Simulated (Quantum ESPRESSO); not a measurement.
# PbS (Fm-3m): a volume series of phonon spectra, part 3 of 6

Wanted: mode Grüneisen parameters of PbS and a free-energy fit over volumes.

Quantum ESPRESSO 7.5; DFT LDA, scalar-relativistic, plane waves, PseudoDojo norm-conserving pseudopotentials.

So far. Step 2 (A first coarse run): The start is under -2.7 GPa at this level and looks like an insulator or semiconductor on this mesh. Step 3 (Finding the static equilibrium): After the last step pw.x solved the final cell once more on a basis chosen for it, which moves the energy without moving the atoms.

The database entry behind the starting cell differs from later determinations by our own check (about 0.1 % short), so it need not match the best structure at ambient conditions.

### Step 4. Self-consistent run

A tight ground state at this cell gives the energy of this member; its pressure is the stress at this cutoff, which can carry an offset from the finite basis.

Input file scf.in:

```
 &control
    calculation='scf',
    prefix='x',
    outdir='./tmp',
    pseudo_dir='./pseudo',
    tprnfor=.true.,
    tstress=.true.,
 /
 &system
    ibrav=0,
    nat=2,
    ntyp=2,
    ecutwfc=56.0,
    occupations='smearing',
    smearing='gaussian',
    degauss=0.002,
 /
 &electrons
    conv_thr=1.0d-12,
    mixing_beta=0.7,
    electron_maxstep=100,
 /
ATOMIC_SPECIES
 Pb    207.2000  Pb.upf
 S      32.0600  S.upf
CELL_PARAMETERS angstrom
     0.000000000    2.923073055    2.923073055
     2.923073055    0.000000000    2.923073055
     2.923073055    2.923073055    0.000000000
ATOMIC_POSITIONS crystal
 Pb     0.000000000   0.000000000   0.000000000
 S      0.500000000   0.500000000   0.500000000
K_POINTS automatic
 10 10 10 0 0 0
```

The run is started by

```bash
OMP_NUM_THREADS=1 mpirun -n 4 pw.x -nk 4 -in scf.in > scf.out
```

The log of the run:

```text
[banner, memory and clock lines left out]
Program PWSCF v.7.5

     Message from routine setup:
     using ibrav=0 with symmetry is DISCOURAGED, use correct ibrav instead

     G-vector sticks info

     bravais-lattice index     =            0
     lattice parameter (alat)  =       7.8118  a.u.
     unit-cell volume          =     337.0898 (a.u.)^3
     number of atoms/cell      =            2
     number of atomic types    =            2
     number of electrons       =        20.00
     number of Kohn-Sham states=           14
     kinetic-energy cutoff     =      56.0000  Ry
     charge density cutoff     =     224.0000  Ry
     scf convergence threshold =      1.0E-12
     mixing beta               =       0.7000
     number of iterations used =            8  plain     mixing
     Exchange-correlation= SLA  PW   NOGX NOGC
                           (   1   4   0   0   0   0   0)

     celldm(1)=   7.811844  celldm(2)=   0.000000  celldm(3)=   0.000000
     celldm(4)=   0.000000  celldm(5)=   0.000000  celldm(6)=   0.000000

     crystal axes: (cart. coord. in units of alat)
               a(1) = (   0.000000   0.707107   0.707107 )
               a(2) = (   0.707107   0.000000   0.707107 )
               a(3) = (   0.707107   0.707107   0.000000 )

     reciprocal axes: (cart. coord. in units 2 pi/alat)
               b(1) = ( -0.707107  0.707107  0.707107 )
               b(2) = (  0.707107 -0.707107  0.707107 )
               b(3) = (  0.707107  0.707107 -0.707107 )

     PseudoPot. # 1 for Pb read from file:
     ./pseudo/Pb.upf
     Pseudo is Norm-conserving + core correction, Zval = 14.0
     Using radial grid of 1638 points,  6 beta functions with:
                l(1) =   0
                l(2) =   0
                l(3) =   1
                l(4) =   1
                l(5) =   2
                l(6) =   2

     PseudoPot. # 2 for S  read from file:
     ./pseudo/S.upf
     Pseudo is Norm-conserving + core correction, Zval =  6.0
     Using radial grid of 1132 points,  6 beta functions with:
                l(1) =   0
                l(2) =   0
                l(3) =   1
                l(4) =   1
                l(5) =   2
                l(6) =   2

     atomic species   valence    mass     pseudopotential
     Pb               14.00   207.20000     Pb( 1.00)
     S                 6.00    32.06000     S ( 1.00)

     48 Sym. Ops., with inversion, found

   Cartesian axes

     site n.     atom                  positions (alat units)
         1        Pb     tau(   1) = (   0.0000000   0.0000000   0.0000000  )
         2        S      tau(   2) = (   0.7071068   0.7071068   0.7071068  )

     number of k points=    47  Gaussian smearing, width (Ry)=  0.0020
                       cart. coord. in units 2pi/alat
        k(    1) = (   0.0000000   0.0000000   0.0000000), wk =   0.0020000
        k(    2) = (   0.0707107   0.0707107  -0.0707107), wk =   0.0160000
        k(    3) = (   0.1414214   0.1414214  -0.1414214), wk =   0.0160000
        k(    4) = (   0.2121320   0.2121320  -0.2121320), wk =   0.0160000
        k(    5) = (   0.2828427   0.2828427  -0.2828427), wk =   0.0160000
        k(    6) = (  -0.3535534  -0.3535534   0.3535534), wk =   0.0080000
        k(    7) = (   0.1414214  -0.0000000   0.0000000), wk =   0.0120000
        k(    8) = (   0.2121320   0.0707107  -0.0707107), wk =   0.0480000
        k(    9) = (   0.2828427   0.1414214  -0.1414214), wk =   0.0480000
        k(   10) = (   0.3535534   0.2121320  -0.2121320), wk =   0.0480000
        k(   11) = (  -0.2828427  -0.4242641   0.4242641), wk =   0.0480000
        k(   12) = (  -0.2121320  -0.3535534   0.3535534), wk =   0.0480000
        k(   13) = (  -0.1414214  -0.2828427   0.2828427), wk =   0.0480000
        k(   14) = (  -0.0707107  -0.2121320   0.2121320), wk =   0.0480000
        k(   15) = (   0.0000000  -0.1414214   0.1414214), wk =   0.0240000
        k(   16) = (   0.2828427  -0.0000000   0.0000000), wk =   0.0120000
[...]
k(   40) = (   0.0000000  -0.2828427   0.4242641), wk =   0.0480000
        k(   41) = (  -0.1414214  -0.5656854   0.7071068), wk =   0.0480000
        k(   42) = (  -0.0707107  -0.4949747   0.6363961), wk =   0.0960000
        k(   43) = (   0.0000000  -0.4242641   0.5656854), wk =   0.0480000
        k(   44) = (  -0.7071068   0.1414214   0.0000000), wk =   0.0240000
        k(   45) = (  -0.1414214  -0.4242641   0.7071068), wk =   0.0480000
        k(   46) = (  -0.0707107  -0.3535534   0.6363961), wk =   0.0480000
        k(   47) = (  -0.7071068   0.2828427   0.0000000), wk =   0.0240000

     Dense  grid:    19195 G-vectors     FFT dimensions: (  40,  40,  40)

     Initial potential from superposition of free atoms

     starting charge      19.9983, renormalised to      20.0000
     Starting wfcs are   13 randomized atomic wfcs +    1 random wfcs

     per-process dynamical memory:    21.5 Mb

     Self-consistent Calculation

     iteration #  1     ecut=    56.00 Ry     beta= 0.70
     Davidson diagonalization with overlap
     ethr =  1.00E-02,  avg # of iterations =  3.7

     Threshold (ethr) on eigenvalues was too large:
     Diagonalizing with lowered threshold

     Davidson diagonalization with overlap
     ethr =  5.30E-04,  avg # of iterations =  1.8

     total energy              =    -162.67372151 Ry
     estimated scf accuracy    <       0.10321632 Ry

     iteration #  2     ecut=    56.00 Ry     beta= 0.70
     Davidson diagonalization with overlap
     ethr =  5.16E-04,  avg # of iterations =  2.0

     total energy              =    -162.70021520 Ry
     estimated scf accuracy    <       0.08482466 Ry

     iteration #  3     ecut=    56.00 Ry     beta= 0.70
     Davidson diagonalization with overlap
     ethr =  4.24E-04,  avg # of iterations =  2.0

     total energy              =    -162.71773274 Ry
     estimated scf accuracy    <       0.00042069 Ry

     iteration #  4     ecut=    56.00 Ry     beta= 0.70
     Davidson diagonalization with overlap
     ethr =  2.10E-06,  avg # of iterations =  5.7

     total energy              =    -162.71786083 Ry
     estimated scf accuracy    <       0.00002350 Ry

     iteration #  5     ecut=    56.00 Ry     beta= 0.70
     Davidson diagonalization with overlap
     ethr =  1.17E-07,  avg # of iterations =  2.4

     total energy              =    -162.71785697 Ry
     estimated scf accuracy    <       0.00001001 Ry

     iteration #  6     ecut=    56.00 Ry     beta= 0.70
     Davidson diagonalization with overlap
     ethr =  5.00E-08,  avg # of iterations =  2.0

[...]
ethr =  1.00E-13,  avg # of iterations =  1.0

     End of self-consistent calculation

          k = 0.0000 0.0000 0.0000 (  2421 PWs)   bands (ev):

    -7.6911  -7.6911  -7.6911  -7.6827  -7.6827  -4.8748   3.0483   6.7509
     6.7509   6.7509  14.3003  14.3003  14.3003  15.6362

          k = 0.0707 0.0707-0.0707 (  2376 PWs)   bands (ev):

    -7.6906  -7.6898  -7.6898  -7.6824  -7.6824  -4.7809   2.7018   6.7802
     6.7802   7.0118  13.3518  13.7022  13.7022  15.6321

          k = 0.1414 0.1414-0.1414 (  2409 PWs)   bands (ev):

    -7.6978  -7.6978  -7.6898  -7.6701  -7.6701  -4.5101   1.9020   6.8662
     6.8662   7.5624  11.9522  12.6657  12.6657  15.6459

          k = 0.2121 0.2121-0.2121 (  2397 PWs)   bands (ev):

    -7.7093  -7.7093  -7.6893  -7.6531  -7.6531  -4.1041   0.9838   6.9959
     6.9959   8.1256  10.7620  11.7288  11.7288  16.0788

          k = 0.2828 0.2828-0.2828 (  2397 PWs)   bands (ev):

    -7.7187  -7.7187  -7.6892  -7.6392  -7.6392  -3.6747   0.2046   7.1278
     7.1278   8.6371   9.8516  11.0782  11.0782  16.9463

          k =-0.3536-0.3536 0.3536 (  2392 PWs)   bands (ev):

    -7.7223  -7.7223  -7.6893  -7.6338  -7.6338  -3.4669  -0.1262   7.1871
     7.1871   9.1358   9.2133  10.8411  10.8411  17.6623

          k = 0.1414-0.0000 0.0000 (  2381 PWs)   bands (ev):

    -7.6941  -7.6924  -7.6843  -7.6843  -7.6797  -4.7482   2.6411   6.6089
     6.6089   7.3813  12.5851  13.9907  13.9907  14.9185

          k = 0.2121 0.0707-0.0707 (  2389 PWs)   bands (ev):

    -7.7057  -7.6947  -7.6865  -7.6755  -7.6679  -4.5327   2.0906   6.5203
     6.5919   7.8615  11.4523  13.2476  13.4847  14.9389

          k = 0.2828 0.1414-0.1414 (  2393 PWs)   bands (ev):

    -7.7205  -7.6962  -7.6916  -7.6639  -7.6508  -4.1658   1.2860   6.5442
     6.6940   8.1335  10.6343  12.3679  12.6514  15.3324

          k = 0.3536 0.2121-0.2121 (  2395 PWs)   bands (ev):

    -7.7316  -7.7071  -7.6881  -7.6516  -7.6373  -3.7315   0.4918   6.6858
     6.7276   8.1755  10.2141  11.8116  11.8552  16.0733

          k =-0.2828-0.4243 0.4243 (  2396 PWs)   bands (ev):

    -7.7349  -7.7150  -7.6860  -7.6424  -7.6328  -3.4251   0.0008   6.5744
     6.9125   8.3100   9.9214  11.2678  11.7193  17.0895

          k =-0.2121-0.3536 0.3536 (  2389 PWs)   bands (ev):

    -7.7295  -7.7170  -7.6856  -7.6403  -7.6391  -3.4968   0.1013   6.3488
     7.1360   8.5928   9.7230  11.0140  12.0057  17.1539

          k =-0.1414-0.2828 0.2828 (  2389 PWs)   bands (ev):

    -7.7173  -7.7122  -7.6868  -7.6536  -7.6462  -3.8782   0.7152   6.2136
     7.2360   8.5585  10.0706  11.2038  12.4913  16.4003

          k =-0.0707-0.2121 0.2121 (  2384 PWs)   bands (ev):

    -7.7030  -7.7026  -7.6891  -7.6707  -7.6580  -4.3052   1.5225   6.2414
     7.1663   8.1082  11.0198  11.8423  13.0392  16.0516

          k = 0.0000-0.1414 0.1414 (  2387 PWs)   bands (ev):

    -7.6924  -7.6923  -7.6910  -7.6833  -7.6716  -4.6265   2.2622   6.4523
     6.9872   7.5074  12.2593  12.7830  13.5556  15.8901

          k = 0.2828-0.0000 0.0000 (  2385 PWs)   bands (ev):

    -7.7289  -7.7022  -7.6719  -7.6663  -7.6663  -4.3716   1.9729   6.2464
     6.2464   7.8913  11.0567  13.8772  13.8772  13.9621

          k = 0.3536 0.0707-0.0707 (  2390 PWs)   bands (ev):

[...]
k = 0.4243 0.1414-0.1414 (  2374 PWs)   bands (ev):

[...]
k =-0.2121-0.4950 0.4950 (  2390 PWs)   bands (ev):

[...]
k =-0.1414-0.4243 0.4243 (  2378 PWs)   bands (ev):

[...]
k =-0.0707-0.3536 0.3536 (  2388 PWs)   bands (ev):

[...]
k = 0.0000-0.2828 0.2828 (  2401 PWs)   bands (ev):

[...]
k = 0.4243 0.0000-0.0000 (  2393 PWs)   bands (ev):

[...]
k = 0.4950 0.0707-0.0707 (  2393 PWs)   bands (ev):

[...]
k =-0.1414-0.5657 0.5657 (  2376 PWs)   bands (ev):

[...]
k =-0.0707-0.4950 0.4950 (  2375 PWs)   bands (ev):

[...]
k =-0.0000-0.4243 0.4243 (  2369 PWs)   bands (ev):

[...]
k = 0.5657-0.0000 0.0000 (  2369 PWs)   bands (ev):

[...]
k =-0.0707-0.6364 0.6364 (  2387 PWs)   bands (ev):

[...]
k = 0.0000-0.5657 0.5657 (  2380 PWs)   bands (ev):

[...]
k =-0.7071 0.0000 0.0000 (  2402 PWs)   bands (ev):

[...]
k = 0.2828 0.1414 0.0000 (  2390 PWs)   bands (ev):

[...]
k = 0.3536 0.2121-0.0707 (  2383 PWs)   bands (ev):

[...]
k =-0.2828-0.4243 0.5657 (  2379 PWs)   bands (ev):

[...]
k =-0.2121-0.3536 0.4950 (  2386 PWs)   bands (ev):

[...]
k = 0.4243 0.1414-0.0000 (  2391 PWs)   bands (ev):

[...]
k =-0.2121-0.4950 0.6364 (  2381 PWs)   bands (ev):

[...]
k =-0.1414-0.4243 0.5657 (  2384 PWs)   bands (ev):

[...]
k =-0.0707-0.3536 0.4950 (  2376 PWs)   bands (ev):

[...]
k = 0.0000-0.2828 0.4243 (  2384 PWs)   bands (ev):

    -7.7606  -7.6973  -7.6834  -7.6503  -7.6444  -3.4962   0.6821   5.1053
[...]
k =-0.1414-0.5657 0.7071 (  2392 PWs)   bands (ev):

    -7.8391  -7.7110  -7.6650  -7.6308  -7.6242  -3.1717   1.1819   4.4684
[...]
k =-0.0707-0.4950 0.6364 (  2381 PWs)   bands (ev):

    -7.8363  -7.7001  -7.6724  -7.6400  -7.6204  -2.9797   0.9513   4.0567
[...]
k = 0.0000-0.4243 0.5657 (  2376 PWs)   bands (ev):

    -7.8135  -7.6873  -7.6785  -7.6553  -7.6247  -2.9823   0.6684   4.1751
     5.3482   7.5063  11.4092  13.1427  13.8756  16.1761

          k =-0.7071 0.1414 0.0000 (  2384 PWs)   bands (ev):

    -7.8640  -7.7136  -7.6599  -7.6274  -7.6165  -2.9338   1.3501   3.6281
     5.1414   6.1444  12.8750  13.5801  14.5222  15.2540

          k =-0.1414-0.4243 0.7071 (  2386 PWs)   bands (ev):

    -7.8099  -7.6866  -7.6854  -7.6518  -7.6245  -3.0748   0.7328   4.7368
     4.8165   7.7361  11.2376  13.3516  13.5118  16.3593

          k =-0.0707-0.3536 0.6364 (  2390 PWs)   bands (ev):

    -7.8149  -7.6869  -7.6699  -7.6692  -7.6204  -2.9608   0.7133   4.4922
     4.6084   8.0087  10.9866  13.5383  13.6477  17.1578

          k =-0.7071 0.2828 0.0000 (  2366 PWs)   bands (ev):

    -7.8315  -7.6880  -7.6779  -7.6550  -7.6165  -2.9069   0.9167   4.0348
     4.6033   7.6425  11.5673  13.3860  14.0002  16.4334

     the Fermi energy is     9.1745 ev

!    total energy              =    -162.71785947 Ry
     estimated scf accuracy    <          8.5E-13 Ry
     smearing contrib. (-TS)   =      -0.00000119 Ry
     internal energy E=F+TS    =    -162.71785828 Ry

     The total energy is F=E-TS. E is the sum of the following terms:
     one-electron contribution =     -33.62265716 Ry
     hartree contribution      =      29.60008688 Ry
     xc contribution           =     -45.84168813 Ry
     ewald contribution        =    -112.85359987 Ry

     convergence has been achieved in  11 iterations

     Forces acting on atoms (cartesian axes, Ry/au):

     atom    1 type  1   force =    -0.00000000    0.00000000    0.00000000
     atom    2 type  2   force =    -0.00000000   -0.00000000    0.00000000

     Total force =     0.000000     Total SCF correction =     0.000000

     Computing stress (Cartesian axis) and pressure

          total   stress  (Ry/bohr**3)                   (kbar)     P=        0.03
   0.00000019   0.00000000   0.00000000            0.03        0.00        0.00
   0.00000000   0.00000019   0.00000000            0.00        0.03        0.00
   0.00000000   0.00000000   0.00000019            0.00        0.00        0.03

     XML data file, charge density, pseudopotentials, collected wavefunctions
```

Elapsed: 9.5 s, on 4 MPI ranks of Arm Neoverse V1, shared host; 38 s of CPU time.

On a basis chosen for the relaxed cell the pressure is 0.0030 GPa, small enough for phonons.

[end of part 3 of 6]

[Logs are printed without paths, hosts, clocks, repeated set-up lines and the standing remarks that a program may print on its own settings, such as how far it seeks lower states.]

[Hosts, paths, dates, database ids (printed as entryN), source tags and the programs' standing remarks are cut or masked in the printed files.]

[A step with changed settings may run another functional than the one named; its input shows which.]

[Of the runs on displaced cells, only some may be shown.]
